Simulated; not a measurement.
The calculation used DFT PBE, scalar-relativistic, plane waves, PAW. Settings: cutoff 420 eV, Γ-centred meshes spaced at most about 0.3 Å⁻¹, and about 0.25 Å⁻¹ or finer for metals (2π included), Gaussian smearing. No spin polarisation.

Temperature and zero-point effects are left out.

Two relaxed structures of ZnCu2Br3:

A.

```
Zn Cu Br
1.0
     3.88498    0.00000    0.00000
    -1.94249    3.36449    0.00000
     0.00000    0.00000    9.76522
Zn Cu Br
1 2 3
Direct
  0.00000 0.00000 0.00000
  0.33333 0.66667 0.66208
  0.66667 0.33333 0.33792
  0.00000 0.00000 0.50000
  0.33333 0.66667 0.19133
  0.66667 0.33333 0.80867
```

B.

```
Zn Cu Br
1.0
     6.40815    0.00000    0.00000
    -3.20408    5.54962    0.00000
     0.00000    0.00000    4.73917
Zn Cu Br
1 2 3
Direct
  0.00000 0.00000 0.50000
  0.33333 0.66667 0.00000
  0.66667 0.33333 0.00000
  0.33333 0.66667 0.50000
  0.66667 0.33333 0.50000
  0.00000 0.00000 0.00000
```

Task: Which would you expect to be lower, and how large is the difference?

Result: A is lower, by 111 meV/atom. A has Zn and Cu ordered on rock salt sites, space group P-3m1 (No. 164), 21.3 Å³/atom and no gap on its mesh; B has space group P6/mmm (No. 191), 28.1 Å³/atom and no gap. Counting Br atoms around Cu and Zn (those within 1.25 times the shortest such distance or 1.15 times the sum of covalent radii; the shortest distance is added where it is long for a bond), A has Zn 6 from 2.9 Å, Cu 6 and B has Zn 2, Cu 2. In A, around Zn lie 6 Br at 2.92 Å; Cu is surrounded by 6 Br at 2.66–2.75 Å; Br on a site of symmetry -3m is surrounded by 6 Cu at 2.75 Å; 1 more site not described. In B, around Zn lie 2 Br at 2.37 Å; Cu has 2 Br at 2.37 Å; around Br on a site of symmetry -6m2 lie 2 Cu at 2.37 Å; 1 more site not described. Both come from invented guesses. The lowest form computed isn't among them: it has space group P-62m (No. 189), 28.6 Å³/atom and lies 44 meV/atom below the best shown.

No dispersion correction is applied, so the spacing and binding between layers, chains or molecules are poorly described (P6/mmm), and this can change margins and order among such cells. In such compounds of Cu a zero gap at this level may well be an artefact, since no Hubbard U is applied. In P-3m1, P6/mmm an odd number of electrons in the primitive cell allows no gap without spin; a larger cell or a magnetic state could open one. A magnetic state wasn't ruled out in cells without spin, among them P-3m1, P6/mmm. Cells relaxed within their symmetry can be saddle points. Some types were kept out of the candidates beforehand, so the set may lack a known form.
